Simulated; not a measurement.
## What hybrid functionals make of LaC2

```yaml
crystal:
  lattice:
    - [-1.96865, 1.96865, 3.28049]
    - [1.96865, -1.96865, 3.28049]
    - [1.96865, 1.96865, -3.28049]
  atoms:
    - { symbol: La, position: [0.00000, 0.00000, 0.00000] }
    - { symbol: C, position: [0.40134, 0.40134, 0.00000] }
    - { symbol: C, position: [0.59866, 0.59866, 0.00000] }
```

All runs: unnamed code, plane waves and PAW, scalar-relativistic (no spin–orbit coupling), 6×6×6 k-mesh, Gaussian smearing of 0.05 eV, no spin polarisation. Semilocal reference PBE: gap zero (metallic on this mesh), pressure 0.9 GPa. The hybrids carry no U.

Q: What gap and pressure does HSE06-type hybrid with an exact-exchange fraction of 0.15 and a screening parameter of 0.1 Å⁻¹ give at this geometry?

A: Gap zero (metallic on this mesh), pressure -0.3 GPa.

Q: And the other functionals?

A: 
```
                                                                                    functional                           gap  pressure (GPa)  stress xx / yy / zz (GPa)  cutoff (eV)  core-seconds
                                       PBE0-type hybrid with an exact-exchange fraction of 0.1  zero (metallic on this mesh)             0.1           1.0 / 1.0 / -1.7          420            63
HSE06-type hybrid with an exact-exchange fraction of 0.15 and a screening parameter of 0.1 Å⁻¹  zero (metallic on this mesh)            -0.3           0.4 / 0.4 / -1.7          420            64
                                      HSE06-type hybrid with an exact-exchange fraction of 0.5  zero (metallic on this mesh)            -2.5         -0.4 / -0.4 / -6.6          420            73
                                                                                       r2SCANh  zero (metallic on this mesh)             0.0           0.8 / 0.8 / -1.7          500            85
                                                                                       revPBE0  zero (metallic on this mesh)             0.5           1.3 / 1.3 / -1.2          420            78
                                                                                          PBE0  zero (metallic on this mesh)            -0.9           0.7 / 0.7 / -4.2          420            71
```

On shared hosts the hybrid runs at the reference's cutoff took roughly 33 to 41 times the core time of the semilocal one on the same mesh, with some more bands.

Caveats: at least one run has a pressure over 8 GPa or diagonal stresses over 5 GPa apart; core times come from shared hosts and scatter; exact exchange suits metals badly: it thins the states at the Fermi level; filled bands differ between k-points; gaps are read on a coarse mesh; in at least one run the atoms feel forces of over 1 eV/Å; stress loosely converged; the mesh of this hybrid run is coarse for a metal.

Hardware for the timed runs behind this: 4 threads of Arm Neoverse V2. The machines were shared with other jobs. The program was a development build.
